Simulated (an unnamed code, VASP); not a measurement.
## One calculation of In2Se, two programs

Contents of INCAR:

```
SYSTEM = In2Se
PREC = Accurate
ENCUT = 600
EDIFF = 1E-6
ISMEAR = 0
SIGMA = 0.0242
LREAL = .FALSE.
LASPH = .TRUE.
NELM = 100
ALGO = Normal
ISIF = 3
LWAVE = .FALSE.
LCHARG = .FALSE.
GGA = PE
IBRION = 2
NSW = 60
EDIFFG = -0.01
```

Contents of KPOINTS:

```
regular mesh
0
G
  5 5 5
  0 0 0
```

File POSCAR:

```
In2Se
1.0
    0.0000000000      3.4948010000      3.4948010000
    3.4948010000      0.0000000000      3.4948010000
    3.4948010000      3.4948010000      0.0000000000
Se In
1 2
Direct
    0.0000000000      0.0000000000      0.0000000000
    0.2500000000      0.2500000000      0.2500000000
    0.7500000000      0.7500000000      0.7500000000
```

Input for the unnamed code:

```yaml
crystal:
  lattice:
    - [0.0, 3.494801, 3.494801]
    - [3.494801, 0.0, 3.494801]
    - [3.494801, 3.494801, 0.0]
  atoms:
    - { symbol: Se, position: [0.0, 0.0, 0.0] }
    - { symbol: In, position: [0.25, 0.25, 0.25] }
    - { symbol: In, position: [0.75, 0.75, 0.75] }
  symmetry: { tolerance: 0.0003 }
kpoints:
  mp_grid: { grid: [5, 5, 5], shift: [0, 0, 0] }
magnetization:
  spin_polarized: false
scf:
  occupations: { method: gaussian, width: 0.0242 }
hamiltonian:
  pseudopotentials: { kind: paw }
  xc: pbe
basis:
  ecutwfc: 420
output:
  forces: true
  stress: true
  eigenvalues: true
relax:
  max_steps: 40
  cell: {}
```

The cell was built by a generator and needn't be a form met in nature.

Alike in both runs: task relaxation of cell and atoms; functional PBE; k mesh 5 × 5 × 5; occupations gaussian, width 0.0242 eV; no spin polarisation.

```csv
,VASP,unnamed code
version,VASP 6.6.1,unnamed code
potentials or method,"VASP PAW PBE potentials, release 64 (Se, In_d)",PAW plane waves
plane-wave cutoff (eV),600,420
valence electrons in the cell,32,42
```

|  | VASP | unnamed code | unnamed code less VASP |
| --- | --- | --- | --- |
| gap on the k mesh at the Fermi level, each at its own relaxed structure (eV) | 0.28 | 0.28 | 0.000 |
| relaxed volume (Å³/atom) | 33.24 | 33.24 | 0.000 |
| relaxed cell length with the largest relative difference (Å) | 5.205 | 5.205 | 0.0000 |
| energy change over the relaxation (meV/atom) | -70 | -70 | 0.0 |

The two sets of potentials don't hold the same shells in valence.

Caveats: the volume moved by over 15 %; spin-orbit coupling is left out, which moves the levels of the heavy elements; an odd mesh through Γ misses points on the zone boundary, where band edges often lie. Expect the measured gap to be larger: semilocal functionals such as PBE lack the derivative discontinuity.
